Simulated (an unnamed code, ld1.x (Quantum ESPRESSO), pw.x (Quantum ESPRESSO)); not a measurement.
**lithium (Li): does the PAW potential hold in the solid?**

- Element: lithium (Li)
- Generator: ld1.x (Quantum ESPRESSO) 7.5
- Type: PAW
- Functional: LDA (PW92)
- Relativity: scalar-relativistic
- Frozen core: [He]
- Valence charge: 1
- Reference configuration: 2s0 2p1
- Partial waves: 2s (bound, empty): rcut 2.50, rcutus 2.65 bohr; 2s channel at 2.9 Ry: rcut 2.50, rcutus 2.65 bohr; 2p (bound): rcut 4.00, rcutus 4.45 bohr; 2p channel at 1.55 Ry: rcut 4.00, rcutus 4.45 bohr
- Local potential: all-electron potential smoothed inside 2.65 bohr (lloc = -1)
- Core correction: Bessel-smoothed model core inside 1.75 bohr
- Augmentation charge: PSQ, inside the norm-conserving radii

Crystal test: diamond Li in pw.x 7.5, no spin, 8³ k-points, Fermi–Dirac smearing 0.01 Ry, cutoffs 40/320 Ry. The reference is all-electron LAPW (unnamed code) with the same functional, mesh and smearing; V0 and B0 come from Birch–Murnaghan fits to the pressures at five volumes. Errors are pseudo minus all-electron; Δ is the rms difference of the E(V) curves that follow from these fits, minima aligned, over ±6 % about the mean V0. Mesh and smearing are coarse, so the numbers serve the comparison and aren't converged zero-temperature values; the lattice is a test structure that the element need not adopt.

| V (Å³/atom) | P all-electron (GPa) | P pseudo (GPa) |
| --- | --- | --- |
| 22.439 | 0.31 | 0.21 |
| 23.029 | 0.14 | 0.04 |
| 23.620 | -0.01 | -0.11 |
| 24.210 | -0.15 | -0.26 |
| 24.801 | -0.27 | -0.38 |

All-electron: a0 = 5.734 Å (V0 = 23.57 Å³/atom), B0 = 5.8 GPa.

Pseudopotential: mean pressure error (GPa): -0.10; a0 (Å): 5.702; a0 error (%): -0.56; B0 error (%): +7.2; Δ (meV/atom): 0.5. The largest radius (4.45 bohr) exceeds half the bond length (2.35 bohr), so the spheres overlap, which is one possible source of error among others. This is a poor potential for the solid. Atomic configuration tests: test run stopped at test 1 of 4 (negative rho).

Question: At the middle volume, how do free energy and pressure move when the wave cutoff is lowered (ecutrho held at 320 Ry)?

Answer:

```csv
cutoff (Ry),shift of F (meV/atom),shift of P (GPa)
18,+0.0,-0.00
24,+0.0,+0.00
32,+0.0,+0.00
```

The 8 pw.x runs together took about 33 s on one core of a shared server CPU.
